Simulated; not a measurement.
## Sr₂MgVO₆, settings compared

Input:

```yaml
crystal:
  lattice:
    - [-0.001455, 5.551131, 0.0]
    - [5.549806, 0.0, 0.0]
    - [2.774863, 2.774046, -3.948332]
  atoms:
    - { symbol: Sr, position: [0.25154, 0.7515, 0.4998] }
    - { symbol: Sr, position: [0.74846, 0.2485, 0.5002] }
    - { symbol: V, position: [0.0, 0.0, 0.0] }
    - { symbol: Mg, position: [0.5, 0.5, 0.0] }
    - { symbol: O, position: [0.23148, 0.2408, 0.50606] }
    - { symbol: O, position: [0.76852, 0.7592, 0.49394] }
    - { symbol: O, position: [0.2188, 0.25862, 0.01536] }
    - { symbol: O, position: [0.7812, 0.74138, 0.98464] }
    - { symbol: O, position: [0.26686, 0.77728, 0.0164] }
    - { symbol: O, position: [0.73314, 0.22272, 0.9836] }
kpoints:
  mp_grid: { grid: [4, 4, 5], shift: [0.0, 0.0, 0.0] }
magnetization:
  spin_polarized: false
scf:
  occupations: { method: fermi_dirac }
hamiltonian:
  pseudopotentials: { kind: paw }
  xc: pbe
basis:
  ecutwfc: 420
output:
  forces: true
  stress: true
  eigenvalues: true
```

Launch command:

```bash
dft run input.yaml --threads 1 --pin off --max-ram 2560MiB --backend cpu --events-out ev --progress --plain --runs-dir out
```

Origin of the cell: a known structure type with other elements, at an estimated volume, so it need not be a known compound.

The smearing width isn't typed, so it takes its default of 0.1 eV.

Output of this run (shortened):

```
Pseudopotentials: kind: paw
Pseudopotential: Sr, paw, valence charge 10, recommended cutoff 420 eV (normal), Sr.paw
Pseudopotential: V, paw, valence charge 13, recommended cutoff 420 eV (normal), V.paw
Pseudopotential: Mg, paw, valence charge 10, recommended cutoff 420 eV (normal), Mg.paw
Pseudopotential: O, paw, valence charge 6, recommended cutoff 420 eV (normal), O.paw
Functional definition: PBE
  exchange = pbe_x(kappa = kappa, mu = beta*pi^2/3)
  correlation = pbe_c(beta = beta)
Crystal: 10 atoms, lattice volume = 121.639 Å³
Basis set: ecut = 420 eV, 2421 PW (Γ), exchange–correlation on 80×80×80 points (8 copies of the dense FFT grid, shifted against one another)
Bands: 50, of which v1, the nominal top of the filled ones, is band 40 counted from 1 (39 counted from 0)
Symmetry: 2 space group operations
[… 10 lines left out …]
Initial density: superposition of atomic densities (neutral atoms: chi_scale 0, normalization atom), corrected by the library's trained network
Functional: x = pbe(κ = 0.804, μ = 0.219515), c = pbe(β = 0.066725)
SCF iter   1: F=—  HF=-15339.453035 eV  Δρ=5.03e-3  dr2=1.46e-2  defer=18
SCF iter   2: F=—  HF=-15339.454858 eV  Δρ=2.51e-3  dr2=5.57e-3  defer=31
SCF iter   3: F=—  HF=-15339.453843 eV  Δρ=7.02e-4  dr2=5.66e-4  defer=31
SCF iter   4: F=—  HF=-15339.453722 eV  Δρ=2.10e-4  dr2=1.41e-4  defer=31
SCF iter   5: F=—  HF=-15339.453691 eV  Δρ=8.25e-5  dr2=2.16e-5  defer=31
SCF iter   6: F=—  HF=-15339.453726 eV  Δρ=2.52e-5  dr2=1.44e-6  defer=31
SCF iter   7: F=—  HF=-15339.453726 eV  Δρ=9.77e-6  dr2=2.32e-7  defer=31
SCF iter   8: F=-15339.453726 eV  HF=-15339.453726 eV  Δρ=5.44e-6  dr2=7.63e-8
SCF 1 converged in 8 iterations: F = -15339.453726 eV  dr2 = 7.63e-8
SCF converged after 8 iterations
Free energy (F): -15339.453726 eV
Harris-Foulkes:  -15339.453726 eV  (|F-HF|=6.04e-8)
Internal energy: -15339.264835 eV  (E = F + TS)
E sigma→0 (E₀):  -15339.359281 eV
Entropy (-TS):   -0.188891 eV (-18.889 meV/atom)
Fermi energy:    8.361245 eV
--- Per-component energies (eV) ---
  E_band       = -644.861502
  E_kinetic    = 1952.187605
  E_local      = -5764.099482  (includes V_loc(G=0)·N_el)
  E_nonlocal   = 732.873809
  E_hartree    = 2019.428523
  E_xc         = -953.041610
  E_vxc        = -1097.300747  (∫ρ·V_xc dr)
  E_paw        = -7734.087826  (= ΣΔE_a)
  E_vpaw       = -507.379636  (= ΣTr[D̂ρ^β])
  E_aug_tail   = 0.014853  (compensation charges beyond the density's cutoff)
  E_ewald      = -5592.540707
  E_smearing   = -0.188891  (= −TS)
  Σ components = -15339.453726   (vs F -15339.453726, Δ=0.00e0)
--- Forces (eV/Å), atoms counted from 1 ---
  atom   1  Sr    -0.006603    -0.157655     0.038751
  atom   2  Sr     0.006603     0.157655    -0.038751
  atom   3  V      0.000000     0.000000     0.000000
[… 2 lines left out …]
  atom   6  O     -0.177617    -0.869411     1.776702
  atom   7  O     -1.083951    -1.448763     0.716373
  atom   8  O      1.083951     1.448763    -0.716373
  atom   9  O      0.722982    -1.547552     0.550770
  atom  10  O     -0.722982     1.547552    -0.550770
  max |Σ_I F_I| component: 0.00e0 eV/Å
--- Stress (GPa, compression-positive) ---
       -1.570833       0.035659       0.251247
        0.035658      -3.783838       2.216468
        0.251247       2.216468      -2.721776
  P = ⅓ Tr σ = -2.6921 GPa (-26.921 kbar)
```

The same input was run again with these changes:

1. `hamiltonian.xc` pbe → revpbe; `total_charge` default → 1
2. `basis.ecutwfc` 420 → "800 eV"; `scf.occupations.method` fermi_dirac → methfessel_paxton; `scf.occupations.width` default → 0.2; `scf.initial_density.chi_scale` default → 0.1
3. `scf.lower_state_search` default → "off"
4. `hamiltonian.xc` pbe → rpbe

```tsv
run	end	SCF iterations	P (GPa)	max force component (eV/Å)	moment (μB)	ΔE(σ→0) (meV/atom)
base	converged	8	-2.69	1.777	–	0
1	converged	10	–	1.915	–	–
2	converged	9	-2.77	1.773	–	-2.92
3	converged	8	-2.69	1.777	–	0.00
4	converged	8	1.73	1.761	–	–
```

Energies are compared only where functional, datasets, charge and starting cell are the same.

Caveats of the base run: no spin polarisation, so a magnetic state may lie lower; the k mesh is coarse if the cell is a metal.

Run 1: charged cell with a uniform background, whose pressure depends on convention; forces of this functional can be a tenth off on datasets made under PBE.
Run 2: wide smearing.
Run 4: forces of this functional can be a tenth off on datasets made under PBE.

The base run ran for 14 s on 1 thread of Arm Neoverse V2, on a shared host, peak memory 0.5 GiB, from the program's own first density.
